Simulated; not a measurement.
An ordered 4-atom cell of Ga₂SbP on the zincblende lattice (R3m), relaxed with r2SCAN. It is trigonal, R3m (No. 160); a = 4.100 Å, c = 20.136 Å in the conventional setting, 24.43 Å³ an atom. P is surrounded by 4 Ga at 2.36–2.47 Å; Sb is surrounded by 4 Ga at 2.57–2.65 Å; Ga is surrounded by 3 P at 2.47 Å and 1 Sb at 2.65 Å; Ga is surrounded by 1 P at 2.36 Å and 3 Sb at 2.57 Å.

The questions ask for values computed with an electronic-structure code on this geometry. These are computed values for a non-magnetic cell that may be hypothetical; none is a measurement.

(1) Is there a gap with PBE, and of what kind?

(2) How does the gap change from PBE to PBE+SOC (8×8×8)?

(3) What does r2SCAN give for the gap (8×8×8 mesh)?

(4) What do these levels agree on?

## Answers

(1) PBE gives no gap: the lowest nominally empty band dips 0.08 eV below the top of the last filled one (its bottom at Γ–T (0.40 of the way from Γ), the top at Γ), so the cell is a metal or semimetal at this level.

(2) The PBE+SOC gap is direct at Γ–T (0.50 of the way from Γ): 0.05 eV. (This is within a few times the smearing of 0.02 eV, so the filling near the edges can be smeared.)

(3) With r2SCAN the gap closes, the bands meeting at Γ.

(4) The levels disagree on the kind of gap: direct with PBE+SOC; zero gap with r2SCAN; no gap with PBE.

Only the levels marked +SOC include spin-orbit coupling.

Timing: 5 timed runs behind this (inputs of 4 atoms) took 27 s to 2.1 min of wall time each (median 81 s), on 2 threads of Arm Neoverse N1. For example: PBE band structure, 27 s; r2SCAN single point, 57 s; PBE relaxation, 81 s; r2SCAN relaxation, 1.9 min. This isn't a like-for-like benchmark. The hosts were shared, and the program was a development build.
